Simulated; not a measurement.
Structure: BaMgF₄ on the sites of the fluorite structure (relaxed group P4/mmm), at its r2SCAN minimum. Ba has 8 F at 2.59 Å; F has 2 Mg at 2.27 Å and 2 Ba at 2.59 Å; Mg has 8 F at 2.27 Å.

Space group P4/mmm (No. 123). a = 3.835 Å, b = 3.835 Å, c = 5.926 Å, α = 90.00°, β = 90.00°, γ = 90.00°
```
atom  site  symmetry       x       y       z
  Ba    1a     4/mmm  0.0000  0.0000  0.0000
   F    4i      2mm.  0.0000  0.5000  0.7061
  Mg    1d     4/mmm  0.5000  0.5000  0.5000
```

3 runs of the program on this cell differ in the functional (and in the settings that go with it). Levels are in eV from each run's valence top; v1 is the last filled band, c1 the first empty one.

Run A, mean stress +0.4 GPa (compression positive):

| point | v5 | v3 | v1 | c1 | c2 | c3 |
| --- | --- | --- | --- | --- | --- | --- |
| Γ | -0.53 | -0.50 | -0.36 | 7.82 | 10.40 | 10.93 |
| X | -1.47 | -0.94 | -0.02 | 10.53 | 11.28 | 11.64 |
| M | -0.77 | -0.42 | -0.19 | 8.33 | 13.78 | 13.84 |
| Z | -1.05 | -0.73 | -0.30 | 8.56 | 10.23 | 11.28 |

Run B, mean stress +0.4 GPa (compression positive):

| point | v5 | v3 | v1 | c1 | c2 | c3 |
| --- | --- | --- | --- | --- | --- | --- |
| Γ | -0.53 | -0.50 | -0.36 | 7.05 | 9.62 | 10.15 |
| X | -1.46 | -0.94 | -0.02 | 9.75 | 10.49 | 10.85 |
| M | -0.77 | -0.42 | -0.19 | 7.55 | 12.99 | 13.05 |
| Z | -1.04 | -0.73 | -0.30 | 7.79 | 9.46 | 10.49 |

Run C, mean stress 0.0 GPa (compression positive):

| point | v5 | v3 | v1 | c1 | c2 | c3 |
| --- | --- | --- | --- | --- | --- | --- |
| Γ | -0.50 | -0.47 | -0.37 | 5.68 | 8.25 | 8.83 |
| X | -1.34 | -0.87 | -0.03 | 8.42 | 8.96 | 9.40 |
| M | -0.77 | -0.35 | -0.13 | 6.06 | 11.45 | 11.71 |
| Z | -1.00 | -0.69 | -0.27 | 6.35 | 8.20 | 9.16 |

Question: Match the runs to r2SCAN, HSE06, PBE0.

Answer: A is PBE0, B is HSE06, C is r2SCAN. In order of the gap: r2SCAN 5.68, HSE06 7.05, PBE0 7.82 eV. The stress vanishes for r2SCAN, which relaxed the cell.

These are computed values for a spin-unpolarised cell that may be hypothetical; none is a measurement.

The runs are scalar-relativistic, without spin-orbit coupling.

The stress of a hybrid is loosely converged in these runs.

The meshes of the hybrids are coarse, so their gaps aren't converged to the digits shown.

Wall times with 6 atoms in the input: PBE band structure, 2.7 s; r2SCAN single point, 4 s; PBE relaxation, 14 s; r2SCAN relaxation, 16 s; PBE0 single point, 45 s; HSE06 single point, 46 s. They ran on 4 threads of Arm Neoverse V1. Launch command: `dft run input.yaml --threads 4 --pin off --max-ram 6451MiB --backend cpu --events-out ev --progress --plain --runs-dir out`. The times give a sense of scale, and aren't a controlled comparison. The hosts were shared, and the program was a development build.
